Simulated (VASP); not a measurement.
# F₂: screened Coulomb integrals of an active space by constrained RPA

F₂, molecule in box, 2 atoms in the cell.

| Functional | Screened Coulomb integral, mean over all pairs of target states (eV) | Bare Coulomb integral, mean over all pairs (eV) | Screened exchange between different states, mean (eV) | Bare exchange between different states, mean (eV) | Time (s) |
|---|---|---|---|---|---|
| LDA | 13.48 | 17.67 | 0.68 | 0.73 | 36 |
| PBE | 13.44 | 17.61 | 0.68 | 0.73 | 37 |
| r2SCAN | 13.78 | 17.64 | 0.68 | 0.73 | 53 |
| PBE0 | 13.84 | 17.42 | 0.68 | 0.72 | 38 |
| HSE06 | 13.74 | 17.43 | 0.68 | 0.72 | 52 |

Limits: the cutoff lies under the usual one of these potentials, so the numbers hold a basis-set error; the molecule sits in a small periodic box, whose images bear on all the integrals, and no larger one was tried.

## Input of the first row

INCAR.step1:
```
SYSTEM = F
ENCUT = 420 ; PREC = Accurate
ISMEAR = -1 ; SIGMA = 0.02
LASPH = .True. ; EDIFF = 1E-7
GGA = CA ; ALGO = Normal
NELM = 150 ; LWAVE = .True.
LCHARG = .False.
```

INCAR.step2, as INCAR.step1 but for:
```
- ALGO = Normal
- NELM = 150
+ ALGO = Exact
+ NELM = 1
+ NBANDS = 127
+ LOPTICS = .True.
```

INCAR.step3:
```
SYSTEM = F
ENCUT = 420 ; PREC = Accurate
ISMEAR = -1 ; SIGMA = 0.02
LASPH = .True. ; GGA = CA
ALGO = CRPA ; NBANDS = 128
ENCUTGW = 90 ; PRECFOCK = Fast
LOCALIZED_BASIS = BLOCH ; LWAVE = .False.
LCHARG = .False. ; NCRPA_BANDS = 6 7 8
NTARGET_STATES = 6 7 8
```

KPOINTS:
```
k-points
0
Gamma
  1 1 1
```

POSCAR:
```
F
1.0
    6.1700000000      0.0000000000      0.0000000000
    0.0000000000      5.4200000000      0.0000000000
    0.0000000000      0.0000000000      5.5900000000
F
2
Direct
    0.4053646600      0.5391881900      0.4472271900
    0.5946353400      0.4608118100      0.5527728100
```

Commands (each step's output is kept before the next begins):
```
cat potpaw_LDA.64/F_GW/POTCAR > POTCAR
cp INCAR.step1 INCAR
mpirun -np 4 vasp_std > vasp.out
cp INCAR.step2 INCAR
mpirun -np 4 vasp_std > vasp.out
cp INCAR.step3 INCAR
mpirun -np 4 vasp_std > vasp.out
```

Changes of the last row against the first:
```
(all steps)
- GGA = CA
+ GGA = PE
+ LHFCALC = True
+ HFSCREEN = 0.2
- cat potpaw_LDA.64/F_GW/POTCAR > POTCAR
+ cat potpaw_PBE.64/F_GW/POTCAR > POTCAR
```

VASP 6.6.1 took 36 s on 4 cores (Intel Xeon Platinum 8488C (Sapphire Rapids)), a shared host.
